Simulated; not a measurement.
Input and command of a plane-wave DFT calculation:

```yaml
crystal:
  lattice:
    - [4.3228721104, 0.0, 0.0]
    - [0.0, 4.3228721104, 0.0]
    - [0.0, 0.0, 9.4620196167]
  atoms:
    - { symbol: Sr, position: [0.5, 0.0, 0.1677] }
    - { symbol: Sr, position: [0.0, 0.5, 0.8323] }
    - { symbol: Ga, position: [0.5, 0.5, 0.0] }
    - { symbol: Ga, position: [0.0, 0.0, 0.0] }
    - { symbol: Sn, position: [0.5, 0.0, 0.6648] }
    - { symbol: Sn, position: [0.0, 0.5, 0.3352] }
    - { symbol: H, position: [0.5, 0.5, 0.5] }
    - { symbol: H, position: [0.0, 0.0, 0.5] }
basis:
  ecutwfc: 420
kpoints:
  mp_grid: { grid: [4, 4, 2] }
hamiltonian:
  xc: pbe
scf:
  occupations: { method: gaussian, width: 0.1 }
  lower_state_search: "off"
output:
  forces: true
  stress: true
  eigenvalues: true
```

```bash
dft run input.yaml --threads 1 --pin off --max-ram 2560MiB --backend cpu --events-out ev --progress --plain --runs-dir out
```

Processor: Arm Neoverse V1, 1 thread, on a host shared with other jobs.

Task: Estimate time, memory and problem size.

Result: About 8.8 s on 1 thread of Arm Neoverse V1 (shared host), peak memory 0.43 GiB. It solves 46 bands at 12 k points (the mesh reduced by symmetry) with about 3447 plane waves, in 9 SCF iterations.
